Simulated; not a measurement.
5 guesses for H₂Se and where they end

The calculation used an electronic-structure code, DFT PBE+D3(BJ), scalar-relativistic, plane waves, PAW. Settings: cutoff 420 eV, Γ-centred meshes spaced at most about 0.3 Å⁻¹, and about 0.25 Å⁻¹ or finer for metals (2π included), Gaussian smearing. No spin polarisation in the final relaxations.

Each guess was relaxed in cell and atoms at zero pressure, within the symmetry of its start. Temperature and zero-point effects are left out. Coordination counts Se atoms around H (those within 1.25 times the shortest such distance or 1.15 times the sum of covalent radii, 1.27 where that leaves under three; the shortest distance is added where it exceeds 1.18 times the sum of covalent radii; a slash parts the counts of unlike sites).

```
guess    made from  start group  V start (Å³/atom)  end group  V end (Å³/atom)  coordination at the end  gap on mesh (eV)  E over the lowest end (meV/atom)
    1  random cell         P4mm               14.1          ?                ?                        ?                 ?                                 ?
    2   Cr2As type       P4/nmm               12.6     P4/nmm              9.4         H 4/4 from 2.2 Å                 0                               705
    3    CsO2 type         Cmmm               13.0       Cmmm             14.1           H 8 from 3.4 Å                 0                                 0
    4   Te2Pt type        P-3m1               12.4      P-3m1             12.0                      H 3                 0                               550
    5   LaPt2 type        Fd-3m               13.6      Fd-3m              8.9           H 6 from 2.5 Å                 0                              1141
```

Guess 1 as it starts:

```cif
data_structure
_symmetry_space_group_name_H-M 'P4mm'
_symmetry_Int_Tables_number 99
_cell_length_a 2.9236
_cell_length_b 2.9236
_cell_length_c 4.9646
_cell_angle_alpha 90.000
_cell_angle_beta 90.000
_cell_angle_gamma 90.000
_cell_volume 42.44
loop_
_atom_site_label
_atom_site_type_symbol
_atom_site_symmetry_multiplicity
_atom_site_Wyckoff_symbol
_atom_site_fract_x
_atom_site_fract_y
_atom_site_fract_z
_atom_site_occupancy
H1 H 2 c 0.00000 0.50000 0.66433 1
Se1 Se 1 b 0.50000 0.50000 0.88800 1
```

Task: Predict the end of this guess and its energy over the lowest end.

Result: It ends in space group P4mm (No. 99), with a = 3.384 Å, c = 4.101 Å, 15.7 Å³/atom and no gap. It lies 213 meV/atom over the lowest end, above guess 3 and below guess 4. Counting Se atoms around H, this end has H 2 and the lowest (guess 3) has H 8 from 3.4 Å. The lowest (guess 3) holds H–H pairs as short as in free H₂ molecules (shortest 0.75 Å) and Se–Se nets (shortest 2.63 Å); in this end the shortest H–H distance is 2.39 Å and the shortest Se–Se distance is 3.38 Å.

```
H Se
1.0
     3.38371    0.00000    0.00000
     0.00000    3.38371    0.00000
     0.00000    0.00000    4.10118
H Se
2 1
Direct
  0.00000 0.50000 0.69853
  0.50000 0.00000 0.69853
  0.50000 0.50000 0.81960
```

The zero of energy is the elements' standard structures at the same level (H₂ as a molecule); no fitted shifts are applied.

Task: Is the lowest end bound against the elements?

Result: No: its formation energy is +0.09 eV/atom. A positive value: parting into the elements would lower its energy.

With hydrogen, zero-point motion can shift formation energies by some tens of meV/atom. Cells relaxed within their symmetry can be saddle points. The part of the Crystallography Open Database at hand lists H2Se in space group No. 225, which no cell shown has. Some types were kept out of the candidates beforehand, so the set may lack a known form.

Timing: 5 of the runs behind this (PBE+D3(BJ) cell relaxation; inputs of 3 to 6 atoms) took 35 s to 2.8 min of wall time each (median 1.9 min), on one thread of Intel Xeon at 2.5 GHz (Skylake/Cascade Lake). Launch command: `dft run input.yaml --threads 1 --pin off --max-ram 2560MiB --backend cpu --events-out ev --progress --plain --runs-dir out`. The hosts were shared, so the times are rough. The program was a development build.
